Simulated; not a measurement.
GaF:

```
CELL_PARAMETERS angstrom
0.00000 2.57696 2.57696
2.57696 0.00000 2.57696
2.57696 2.57696 0.00000
ATOMIC_POSITIONS crystal
Ga 0.25000 0.25000 0.25000
F 0.00000 0.00000 0.00000
```

The cell was built by a generator and needn't be a form met in nature.

* Program: an electronic-structure code
* Task: relaxation of cell and atoms
* Functional: BLYP
* Potentials or basis: built-in PAW
* Cutoff: 420 eV (not typed: the program's choice for these potentials)
* k mesh: 9 × 9 × 9
* Occupations: fermi-dirac, width 0.05 eV
* Spin: no spin polarisation

At the start: volume 17.11 Å³/atom.

Question: Where does the relaxation end?

Answer: It ends after 11 steps and the volume is 24.29 Å³/atom (+42.0 %); space group F-43m (No. 216, to 0.05 Å).

The path:
```csv
step,energy change (eV),largest force (eV/Å),volume (Å³)
1,0.0000,0.0000,34.23
2,-0.3668,0.0000,39.48
3,-0.4384,0.0000,43.29
4,-0.4382,0.0000,43.67
5,-0.5385,0.0000,43.67
6,-0.5650,0.0000,46.00
7,-0.5664,0.0000,48.01
8,-0.5652,0.0000,48.28
9,-0.5834,0.0000,48.28
10,-0.5829,0.0000,48.59
11,-0.5834,0.0000,48.59
```

Final structure:
```
Ga F
1.0
     0.00000    2.89624    2.89624
     2.89624    0.00000    2.89624
     2.89624    2.89624    0.00000
Ga F
1 1
Direct
  0.25000 0.25000 0.25000
  0.00000 0.00000 0.00000
```

Caveat: the volume moved by over 15 %; the plane-wave basis is chosen anew once the cell has moved, so the energies of steps on either side of that aren't comparable; the pressure holds a Pulay correction of +0.3 GPa for the finite cutoff; the PAW data sets come from PBE, with cores solved anew for the run's functional, which leaves a small shift of forces and pressure.

A run of the BLYP cell relaxation behind this (2 atoms in its input) took 12 s on 2 threads of Arm Neoverse V2, with a peak memory of 0.33 GiB. Command: `dft run input.yaml --threads 2 --pin off --max-ram 5632MiB --backend cpu --events-out ev --progress --plain --runs-dir out`. The host was shared, and the program was a development build.
